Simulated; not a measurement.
The calculation used DFT PBE, scalar-relativistic, plane waves, PAW. The screen uses 420 eV, coarse Γ-centred meshes (up to 0.6 Å⁻¹ on the start cell), Gaussian smearing of 0.2 eV, tolerances of 0.08 eV/Å and 0.8 GPa and 16 steps at most, with the symmetry of each start kept. No spin polarisation. Energies are free energies per atom, good to about 0.1 eV/atom between metallic cells, end volumes are rough, and groups of ends are read at 0.1 Å.

Two unrelaxed guesses for Tl2Zn:

A.

```
Zn Tl
1.0
     3.58275    0.00000    0.00000
    -1.79137    3.10275    0.00000
     0.00000    0.00000    8.70647
Zn Tl
1 2
Direct
  0.00000 0.00000 0.50000
  0.00000 0.00000 0.17699
  0.00000 0.00000 0.82301
```

B.

```
Zn Tl
1.0
     3.67785    0.00000    0.00000
    -1.83892    3.18511    0.00000
     0.00000    0.00000    7.72907
Zn Tl
1 2
Cartesian
  0.0000 0.0000 0.0000
  0.0000 0.0000 2.4469
  0.0000 0.0000 5.2822
```

Task: Compare their energies before and after the relaxation.

Result: As given, A is lower by 0.17 eV/atom. Relaxed, both fall into the same structure. A goes from P6/mmm at 32.3 Å³/atom to P6/mmm at 28.7 Å³/atom and gains 0.04 eV/atom. B goes from P6/mmm at 30.2 Å³/atom to P6/mmm at 29.5 Å³/atom and gains 0.21 eV/atom. The closest pair in A goes from Tl–Zn at 2.81 Å to Tl–Zn at 2.84 Å. The closest pair in B goes from Tl–Zn at 2.45 Å to Tl–Zn at 2.86 Å. At the end, in A: Zn has 2 Tl at 2.84 Å and 6 Zn at 3.34 Å; Tl is surrounded by 1 Zn at 2.84 Å and 7 Tl at 3.20–3.34 Å.

Spin–orbit coupling, which can matter for Tl, is left out.

Timing: of two of the runs behind this (PBE cell relaxation; inputs of 3 atoms), the shorter took 4 s of wall time and the longer 6.2 s, on one thread of Intel Xeon 6975P-C (Granite Rapids). Launch command: `dft run input.yaml --threads 1 --pin off --max-ram 2560MiB --backend cpu --events-out ev --progress --plain --runs-dir out`. The hosts were shared, so the times are rough. The program was a development build.
